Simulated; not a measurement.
**V2SnRh4, a cell with a point defect**

```xyz
7
Lattice="-3.1114 6.2243 3.1123 3.1130 0.0006 3.1127 3.1125 3.1121 0.0011" Properties=species:S:1:pos:R:3 pbc="T T T"
V     3.0646    3.1562    3.0106
V     0.0953    6.2135    3.1045
Rh    1.6471    1.6205    1.5355
Rh    1.6043    4.7641    4.6427
Rh    1.5953    4.6693    1.4809
Rh    1.6039    7.7419    4.6279
Sn    0.0222    3.0202    2.9760
```

Single point with PBE, no spin polarisation. Cutoff 420 eV, PAW datasets, 3×5×5 (shifted by 0, 0, 0.5 steps) k mesh, fermi-dirac filling (width 0.1 eV).

Task: Which atom feels the largest force, and which way?

Result: The largest is on Sn7: 1.61 eV/Å, components (0.13, 1.43, 0.72). It makes 133° with the line to a nearest neighbour, Rh3 at 2.58 Å.

Task: What does the stress say?

Result: The pressure is -10.1 GPa (compression positive), so with the atoms held at these fractions the cell would first shrink; the forces are large, so a full relaxation may end otherwise.

Task: Describe some of the short contacts.

Result: V–Rh at 2.56 Å: least valence density 0.40 e/Å³ and ELF 0.28 there. Rh–Sn at 2.58 Å: least valence density 0.42 e/Å³ and ELF 0.28 there. V–Sn at 2.98 Å: least valence density 0.20 e/Å³ and ELF 0.13 there. Both are smooth PAW fields, read partly inside the augmentation spheres.

Task: What is the formation energy?

Result: -0.01 eV an atom against the elements' usual phases (free molecules for gases, crystals otherwise, with no correction for O₂ or N₂), too near zero to call. Relaxing would lower it.

Task: What happens at the Fermi level?

Result: It is a metal, with about 8.8 states/eV a cell as the mean within 0.25 eV of the Fermi level, mostly V d (51 %) and Rh d (41 %).

Origin: a cell with a point defect, so it need not be a known compound. Caveats: no spin polarisation, so a magnetic state may lie lower; the k mesh is coarse if the cell is a metal; atoms or cell far from equilibrium.

Timing: the run behind this (7 atoms in its input) took 8.2 s of wall time on 2 threads (processor not recorded). The program was a development build.
